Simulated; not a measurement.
## Zr started on a Ba site next to Ba started on a Ti site in cubic perovskite BaTiO3, 40 atoms, charge 0

The calculation used DFT, PBEsol, PAW, plane waves.

Command:

```sh
dft run in.yaml --threads 8 --pin off --max-ram 13300MiB --runs-dir r --events-out ev --progress --plain
```

The input less its lattice and atoms:

```yaml
crystal:
  symmetry: { detect: false }
kpoints:
  mp_grid: { grid: [1, 1, 1], shift: [0.25, 0.25, 0.25] }
hamiltonian:
  xc: pbesol
scf:
  occupations: { method: fermi_dirac, width: 0.01 }
relax:
  f_tol: 0.03
  max_steps: 80
  escape_saddle: false
  adjacent_minimum: "off"
output:
  forces: true
  eigenvalues: true
  populations: true
```

Start:

```
Ba Zr Ti O
1.0
     7.94042    0.00000    0.00000
     0.00000    7.94042    0.00000
     0.00000    0.00000    7.94042
Ba Zr Ti O
8 1 7 24
Direct
  0.99983 0.00144 0.99812
  0.99820 0.00143 0.49743
  0.00308 0.50036 0.00051
  0.00104 0.49955 0.49904
  0.50021 0.00241 0.99927
  0.50003 0.00172 0.49913
  0.50097 0.49860 0.00328
  0.25088 0.24868 0.25168
  0.49848 0.50011 0.49746
  0.24986 0.24571 0.74976
  0.24753 0.75233 0.25153
  0.25006 0.75298 0.75230
  0.74552 0.24950 0.24945
  0.75086 0.25285 0.75078
  0.75200 0.74746 0.25167
  0.75054 0.74921 0.75023
  0.24710 0.25075 0.00040
  0.25499 0.24780 0.49595
  0.25385 0.75054 0.00043
  0.25444 0.75353 0.50078
  0.75498 0.25124 0.99821
  0.75105 0.25122 0.50104
  0.75058 0.75029 0.99487
  0.75162 0.75184 0.50493
  0.99912 0.24864 0.24517
  0.00373 0.25340 0.75627
  0.00054 0.74793 0.25273
  0.99874 0.75028 0.75523
  0.49601 0.25072 0.25065
  0.50153 0.24963 0.75230
  0.49617 0.75036 0.24643
  0.49661 0.75096 0.75500
  0.25033 0.99992 0.24482
  0.24986 0.00038 0.75139
  0.24923 0.50309 0.25262
  0.24995 0.50203 0.75541
  0.74734 0.00315 0.24625
  0.74796 0.00219 0.74897
  0.75006 0.50320 0.25190
  0.74769 0.50037 0.74860
```

Steps:

| step | energy less the first (eV) | largest force component (eV/Å) |
| --- | --- | --- |
| start | 0.000 | 8.478 |
| 1 | -6.932 | 5.193 |
| 2 | -9.408 | 3.570 |
| 3 | -10.720 | 2.293 |
| 4 | -12.087 | 1.178 |
| 5 | -12.692 | 1.550 |
| 6 | -13.233 | 1.133 |
| 7 | -14.024 | 0.765 |
| 8 | -14.448 | 0.848 |
| 9 | -14.743 | 0.516 |
| 10 | -14.792 | 0.389 |
| 11 | -14.798 | 0.757 |
| 12 | -14.832 | 0.139 |
| 13 | -14.839 | 0.063 |
| 14 | -14.840 | 0.013 |

A structure on the way, about -14.02 eV from the start:

```xyz
40
Lattice="7.9404 0.0000 0.0000 0.0000 7.9404 0.0000 0.0000 0.0000 7.9404" Properties=species:S:1:pos:R:3 pbc="T T T"
Ba    7.8021    7.8823    7.8320
Ba    7.8480    7.8880    4.0187
Ba    7.8780    3.9439    7.8970
Ba    7.8157    3.9625    3.9999
Ba    4.0156    7.8729    7.8351
Ba    4.0408    7.8807    4.0584
Ba    4.0138    3.9924    7.8522
Ba    1.9067    1.7727    1.8953
Zr    3.4874    4.0954    3.6901
Ti    1.9761    1.9512    5.8916
Ti    1.9056    5.9113    1.9191
Ti    2.0000    5.9050    5.9238
Ti    5.8627    1.9783    2.0187
Ti    5.8895    1.9798    5.9220
Ti    5.9126    5.8863    2.0084
Ti    5.9518    5.9060    5.9427
O     2.1401    2.2419    7.6325
O     2.3575    2.4408    4.1421
O     1.9561    5.9129    7.9083
O     2.0591    5.8430    3.9905
O     5.8743    1.9697    0.0119
O     5.9696    1.9175    4.0454
O     5.9320    5.9642    7.9262
O     5.9606    5.9450    3.9894
O     7.6326    2.1024    2.1031
O     0.0181    1.9799    5.9028
O     7.9308    6.0377    1.9667
O     7.9244    5.9368    5.9400
O     4.1464    2.6522    2.3991
O     4.0459    1.9037    5.9667
O     4.0084    5.6466    2.1473
O     3.9858    5.9526    5.9176
O     2.4388    7.5746    2.1095
O     1.9607    7.9343    5.8606
O     2.0847    4.1057    2.2440
O     2.0973    4.0640    5.8897
O     5.7729    7.9373    1.9850
O     5.9959    7.8922    5.9769
O     6.0881    4.0587    1.9888
O     5.9638    3.9679    5.9755
```

End:

```
Ba Zr Ti O
1.0
     7.94042    0.00000    0.00000
     0.00000    7.94042    0.00000
     0.00000    0.00000    7.94042
Ba Zr Ti O
8 1 7 24
Direct
  0.97815 0.99796 0.99145
  0.99159 0.99948 0.50339
  0.99177 0.49456 0.99420
  0.98235 0.49208 0.50087
  0.50781 0.98881 0.97856
  0.50680 0.99294 0.50809
  0.50761 0.50544 0.99098
  0.26132 0.21673 0.22886
  0.41350 0.51180 0.47857
  0.24145 0.24221 0.74501
  0.23113 0.74631 0.23454
  0.23868 0.74704 0.74390
  0.74042 0.24412 0.24811
  0.73772 0.24886 0.73807
  0.74110 0.73456 0.24988
  0.74322 0.74077 0.73772
  0.26055 0.30967 0.95740
  0.26059 0.29039 0.51849
  0.25216 0.73369 0.99621
  0.25403 0.75196 0.50556
  0.72692 0.25014 0.00879
  0.76519 0.23772 0.51338
  0.74296 0.75484 0.00652
  0.76768 0.75577 0.50610
  0.96705 0.23522 0.25554
  0.00222 0.25502 0.75502
  0.00237 0.78239 0.24802
  0.00491 0.74427 0.75629
  0.53263 0.34080 0.32775
  0.50680 0.24454 0.74069
  0.51649 0.68830 0.29677
  0.50949 0.75312 0.74110
  0.33334 0.94066 0.24700
  0.24682 0.00202 0.75418
  0.24151 0.51856 0.28813
  0.28380 0.51750 0.71892
  0.71194 0.00560 0.25133
  0.75883 0.99810 0.75433
  0.78959 0.51237 0.24050
  0.75011 0.50150 0.75177
```

The run converged.

Time: 25 s of wall time on a shared host.

How much energy did the relaxation gain, and which atom moved most?

14.84 eV in 14 steps, from a start with small random displacements (the gain also holds any tilting of the ideal host); atom 29 (O) moved 0.99 Å, the median atom 0.15 Å (drift of the whole cell removed).

The one k point has no symmetry partners, which can distort the end along one axis.

Hardware used: 8 threads of Intel Xeon 6975P-C. The machine was shared, and the program was a development build.
